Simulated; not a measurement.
Energy, volume and coordination in Si3C

Theory: DFT PBE, scalar-relativistic, plane waves, PAW. All cells share a 420 eV cutoff and Γ-centred k meshes spaced at most about 0.3 Å⁻¹ (about 0.25 or finer for metals, 2π included). No spin polarisation.

These are static total energies at zero pressure. Rows are sorted by volume; energies count from the lowest form computed. Coordination counts Si atoms around C (those within 1.25 times the shortest such distance or 1.15 times the sum of covalent radii; a plus sign parts nearer from farther groups). The table shows 6 of 13 forms computed.

| row | form | source | atoms | coordination | V (Å³/atom) | gap on mesh (eV) | ΔE (meV/atom) |
| --- | --- | --- | --- | --- | --- | --- | --- |
| 1 | P6_3/mmc | invented | 8 | C 6 | 12.7 | 0 | 502 |
| 2 | Pmmm | invented | 8 | C 4 | 12.8 | 0 | 323 |
| 3 | P6/mmm | invented | 4 | C 2 | 12.8 | 0 | 817 |
| 4 | Pmmm | invented | 4 | C 4 | 12.9 | 0 | 494 |
| 5 | P6_3/mmc | invented | 8 | C 2+3 | 14.4 | 0 | ? |
| 6 | Pmmn | invented | 8 | C 4 | 15.0 | 0 | 0 |

The cell of row 5:

```
Si C
1.0
     3.81192    0.00000    0.00000
    -1.90596    3.30122    0.00000
     0.00000    0.00000    9.14605
Si C
6 2
Cartesian
  1.9060 1.1004 4.9785
  0.0000 2.2008 4.1676
  1.9060 1.1004 8.7406
  0.0000 2.2008 0.4055
  0.0000 0.0000 6.8595
  0.0000 0.0000 2.2865
  1.9060 1.1004 6.8595
  0.0000 2.2008 2.2865
```

Question: How far above the lowest form does the open row lie?

Answer: 0.56 eV/atom, which puts it above row 1 and below row 3. Counting Si atoms around C, row 5 has C 2+3 and the lowest form (row 6) has C 4. Row 5 and the lowest form (row 6) both hold Si–Si nets.

An observed structure of this formula, if there is one, may be missing.

Cells relaxed within their symmetry can be saddle points. Some structure types and database cells were kept out of the candidates from the start, so a known form may be missing.
